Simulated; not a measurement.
# Trial structures of Sc₂SiF₂: starts and ends

The calculation used DFT PBE, scalar-relativistic, plane waves, PAW. All cells share a 420 eV cutoff and Γ-centred k meshes spaced about 0.3 Å⁻¹ or finer (0.25 for metals, 2π included). No spin polarisation in the final relaxations.

Each guess was relaxed in cell and atoms at zero pressure, within the symmetry of its start. All energies are static (0 K, no zero-point motion). Coordination counts F atoms around Sc and Si (those within 1.25 times the shortest such distance or 1.15 times the sum of covalent radii, 1.27 where that leaves under three; the shortest distance is added where it exceeds 1.18 times the sum of covalent radii).

| guess | made from | start group | V start (Å³/atom) | end group | V end (Å³/atom) | coordination at the end | gap on mesh (eV) | E over the lowest end (meV/atom) |
| --- | --- | --- | --- | --- | --- | --- | --- | --- |
| 1 | a cell proposed by chemical analogy | R-3m | 15.9 | R-3m | 18.0 | Sc 3, Si 6 from 3.4 Å | 0 | 75 |
| 2 | Li2CuO2 type | Immm | 13.8 | Immm | 14.4 | Sc 4, Si 8 from 3.4 Å | 0 | 0 |
| 3 | a cell proposed by chemical analogy | P-3m1 | 14.3 | P-3m1 | 15.5 | Sc 4, Si 6 from 3.3 Å | 0 | 28 |
| 4 | a cell proposed by chemical analogy | P6_3/mmc | 14.3 | ? | ? | ? | ? | ? |

Guess 4 as it starts:

```yaml
crystal:
  lattice:
    - [3.70000, 0.00000, 0.00000]
    - [-1.85000, 3.20429, 0.00000]
    - [0.00000, 0.00000, 12.06000]
  atoms:
    - { symbol: Sc, position: [0.66667, 0.33333, 0.89000] }
    - { symbol: Sc, position: [0.33333, 0.66667, 0.11000] }
    - { symbol: Sc, position: [0.33333, 0.66667, 0.39000] }
    - { symbol: Sc, position: [0.66667, 0.33333, 0.61000] }
    - { symbol: Si, position: [0.00000, 0.00000, 0.25000] }
    - { symbol: Si, position: [0.00000, 0.00000, 0.75000] }
    - { symbol: F, position: [0.66667, 0.33333, 0.06500] }
    - { symbol: F, position: [0.33333, 0.66667, 0.93500] }
    - { symbol: F, position: [0.33333, 0.66667, 0.56500] }
    - { symbol: F, position: [0.66667, 0.33333, 0.43500] }
```

Problem. Fill in the missing row: what does this guess relax into, and where does it rank?

Solution. It ends in space group P6_3/mmc (No. 194), with a = 3.737 Å, c = 12.999 Å, 15.7 Å³/atom and no gap. It lies 53 meV/atom over the lowest end, above guess 3 and below guess 1. The shortest distance is 2.31 Å (Sc–F) in this end and 2.22 Å (Sc–F) in the lowest (guess 2).

```cif
data_structure
_symmetry_space_group_name_H-M 'P6_3/mmc'
_symmetry_Int_Tables_number 194
_cell_length_a 3.7367
_cell_length_b 3.7367
_cell_length_c 12.9995
_cell_angle_alpha 90.000
_cell_angle_beta 90.000
_cell_angle_gamma 120.000
_cell_volume 157.19
loop_
_atom_site_label
_atom_site_type_symbol
_atom_site_symmetry_multiplicity
_atom_site_Wyckoff_symbol
_atom_site_fract_x
_atom_site_fract_y
_atom_site_fract_z
_atom_site_occupancy
Sc1 Sc 4 f 0.66667 0.33333 0.87630 1
Si1 Si 2 b 0.00000 0.00000 0.25000 1
F1 F 4 f 0.66667 0.33333 0.05391 1
```

Formation energies are uncorrected and refer to the elements' standard structures at the same level (F₂ as a molecule).

Problem. Is the lowest end bound against the elements?

Solution. Yes: its formation energy is −2.27 eV/atom. It lies below the elements, which doesn't yet make it stable against other compounds or structures.

No dispersion correction is applied, so the spacing and binding between layers, chains or molecules are poorly described (R-3m), and this can change margins and order among such cells. The zero gap of P-3m1, P6_3/mmc may come from the functional, which often closes small gaps, or the cell may be a true semimetal. With atoms moved at random, Immm and P6_3/mmc came back. Without a clear test, and held by symmetry: P-3m1 and R-3m. A lower structure may well exist outside this small set. Some structure types and database cells were kept out of the candidates from the start, so a known form may be missing.

Cost: 8 of the runs behind this (PBE cell relaxation; inputs of 5 to 10 atoms) needed 7.4 s to 5.5 min of wall time each (median 70 s), on one thread of Arm Neoverse V2. Launch command: `dft run input.yaml --threads 1 --pin off --max-ram 2560MiB --backend cpu --events-out ev --progress --plain --runs-dir out`. The hosts were shared, so the times are rough. The program was a development build.
